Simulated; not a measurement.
Method: DFT PBE, scalar-relativistic, plane waves, PAW. Settings: cutoff 420 eV, Γ-centred meshes spaced at most about 0.3 Å⁻¹, and about 0.25 Å⁻¹ or finer for metals (2π included), Gaussian smearing. No spin polarisation.

Temperature and zero-point effects are left out.

Two forms of Ti4Mo were relaxed alike.

A.

Space group I4/m (No. 87). a = 5.992 Å, b = 5.992 Å, c = 4.730 Å, α = 90.00°, β = 90.00°, γ = 90.00°
| atom | site | symmetry | x | y | z |
| --- | --- | --- | --- | --- | --- |
| Ti | 8h | m.. | 0.1846 | 0.3705 | 0.0000 |
| Mo | 2a | 4/m.. | 0.0000 | 0.0000 | 0.0000 |

B.

Space group R-3m:H (No. 166). a = 4.580 Å, b = 4.580 Å, c = 13.865 Å, α = 90.00°, β = 90.00°, γ = 120.00°
| atom | site | symmetry | x | y | z |
| --- | --- | --- | --- | --- | --- |
| Ti | 6c | 3m | 0.6667 | 0.3333 | 0.7311 |
| Ti | 6c | 3m | 0.0000 | 0.0000 | 0.8192 |
| Mo | 3a | -3m | 0.0000 | 0.0000 | 0.0000 |

**Question.** Which is lower in energy, and by how much?

**Answer.** B is lower, by 68 meV/atom. A has space group I4/m (No. 87), 17.0 Å³/atom and no gap on its mesh; B has Ti and Mo ordered on bcc sites, space group R-3m (No. 166), 16.8 Å³/atom and no gap. Counting all near atoms (those within 1.25 times the shortest distance at each site; a plus sign parts nearer from farther groups; a slash parts the counts of unlike sites), A has Ti 10, Mo 4 and B has Ti 11/14, Mo 2+6. In A, Ti is surrounded by 1 Mo at 2.48 Å, 1 Ti at 2.70 Å, 8 Ti at 2.88–3.04 Å, 2 Mo at 3.13 Å and 2 Ti at 3.51 Å; around Mo lie 4 Ti at 2.48 Å and 8 Ti at 3.13 Å. In B, Ti on its first site is surrounded by 3 Mo at 2.79 Å and 11 Ti at 2.84–3.19 Å; Ti on its second site is surrounded by 1 Mo at 2.51 Å, 3 Ti at 2.67 Å, 7 Ti at 2.91–3.10 Å and 3 Mo at 3.39 Å; Mo is surrounded by 2 Ti at 2.51 Å, 6 Ti at 2.79 Å and 6 Ti at 3.39 Å. Both come from invented guesses. The lowest form computed isn't among them: it has Ti and Mo ordered on bcc sites, space group I4/m (No. 87), 16.9 Å³/atom and lies 5 meV/atom below the best shown.

Cells relaxed within their symmetry can be saddle points. Some candidate types were left out of the draw beforehand, so a known form may be missing.
